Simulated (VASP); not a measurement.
Write the native input for VASP 6.6.1 that does the following.

```
Task                   : relaxation of cell and atoms
Functional             : PBE
Potentials or basis    : VASP PAW PBE potentials, release 64 (Sn_d, Ge_d)
Cutoff                 : 520 eV
k mesh                 : 4 × 8 × 8
Occupations            : gaussian, width 0.15 eV
Spin                   : no spin polarisation
Further INCAR settings : PREC = Normal; ALGO = Fast; EDIFF = 0.0001; IBRION = 2; EDIFFG = -0.08; NSW = 24; ISIF = 3
```

The structure of SnGe lies in POSCAR:

```
SnGe
1.0
    4.8627879000      0.0000000000      0.0000000000
    0.0000000000      1.5074002200      2.7587934400
    0.0000000000     -1.5074002200      2.7587934400
Sn Ge
1 1
Direct
    0.5000000000      0.6605584600      0.6605584600
    0.0000000000      0.3394415400      0.3394415400
```

The cell was built by a generator and needn't be a form met in nature.

The input as run:

INCAR

```
  PREC = Normal
  ENCUT = 520
  EDIFF = 1E-4
  ISMEAR = 0
  SIGMA = 0.15
  LREAL = False
  LASPH = True
  NELM = 60
  ALGO = Fast
  ISIF = 3
  LWAVE = False
  LCHARG = False
  GGA = PE
  IBRION = 2
  NSW = 24
  EDIFFG = -0.08
```

KPOINTS

```
Automatic mesh
0
Gamma
  4 8 8
```

Potentials or basis: VASP PAW PBE potentials, release 64 (Sn_d, Ge_d).

Command:

```sh
$ cat potpaw_PBE.64/Sn_d/POTCAR potpaw_PBE.64/Ge_d/POTCAR > POTCAR
$ mpirun -np 1 vasp_std > vasp.out
```

Results of the run:

```
Relaxed volume                         : 23.53 Å³/atom
Relaxed cell                           : a = 5.278 Å, b = 3.213 Å, c = 3.213 Å, α = 59.72°, β = 90.00°, γ = 90.00°
Space group after relaxing (to 0.05 Å) : Amm2 (No. 38)
Energy gained by relaxing              : 121.1 meV/atom
Ionic steps                            : 9
Pressure after relaxing                : 0.0 GPa
Band gap on the k mesh                 : none (metal or under the smearing width)
```

Caveat: the volume moved by over 15 % at a fixed basis, so the end points are rough.

Wall time 67 s on 1 thread of Intel(R) Xeon(R) Platinum 8488C (Sapphire Rapids) (shared host), peak memory 0.17 GiB.
